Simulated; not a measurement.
Level of theory: DFT PBE, scalar-relativistic, plane waves, PAW. All cells share a 420 eV cutoff and Γ-centred k meshes spaced about 0.3 Å⁻¹ or finer (0.25 for metals, 2π included). No spin polarisation in the final relaxations.

All energies are static (0 K, no zero-point motion). All come from trial cells, and lower structures may exist.

Problem. Order these relaxed structures of Ta5AlB2 by energy, lowest first, with the energy over the lowest of them.
1.

```xyz
8
Lattice="5.8068 0.0000 0.0000 0.0000 5.8068 0.0000 0.0000 0.0000 3.5342" Properties=species:S:1:pos:R:3 pbc="T T T"
Ta    1.4762    1.4762    1.7671
Ta    4.3307    4.3307    1.7671
Ta    4.3307    1.4762    1.7671
Ta    1.4762    4.3307    1.7671
Ta    0.0000    0.0000    0.0000
Al    2.9034    2.9034    0.0000
B     2.9034    0.0000    0.0000
B     0.0000    2.9034    0.0000
```

2.

```xyz
8
Lattice="-2.1685 2.1685 6.2783 2.1685 -2.1685 6.2783 2.1685 2.1685 -6.2783" Properties=species:S:1:pos:R:3 pbc="T T T"
Ta    0.0000    2.1685    1.8454
Ta    0.0000    2.1685    4.4328
Ta    2.1685    0.0000    4.4328
Ta    2.1685    0.0000    1.8454
Ta    0.0000    0.0000    0.0000
Al    0.0000    0.0000    6.2783
B     0.0000    0.0000    2.9866
B     0.0000    0.0000    9.5699
```

3.

```xyz
8
Lattice="3.8193 0.0000 0.0000 0.0000 3.8193 0.0000 0.0000 0.0000 8.2058" Properties=species:S:1:pos:R:3 pbc="T T T"
Ta    0.0000    1.9097    1.9504
Ta    1.9097    0.0000    1.9504
Ta    0.0000    1.9097    6.2553
Ta    1.9097    0.0000    6.2553
Ta    1.9097    1.9097    4.1029
Al    1.9097    1.9097    0.0000
B     0.0000    0.0000    4.1029
B     0.0000    0.0000    0.0000
```

Solution. 2 (0 meV/atom), 1 (275 meV/atom), 3 (294 meV/atom). Forms: 2 I4/mmm; 1 P4/mmm; 3 P4/mmm.

These runs have no spin–orbit coupling, which can matter for Ta. Cells relaxed within their symmetry can be saddle points. Some types were kept out of the candidates beforehand, so the set may lack a known form.

Time and hardware: 6 of the runs behind this (PBE cell relaxation; inputs of 8 atoms) took 31 s to 1.7 min of wall time each (median 41 s), on one thread of Intel Xeon 6975P-C (Granite Rapids). Launch command: `dft run input.yaml --threads 1 --pin off --max-ram 2560MiB --backend cpu --events-out ev --progress --plain --runs-dir out`. The hosts were shared with other jobs. The program was a development build.
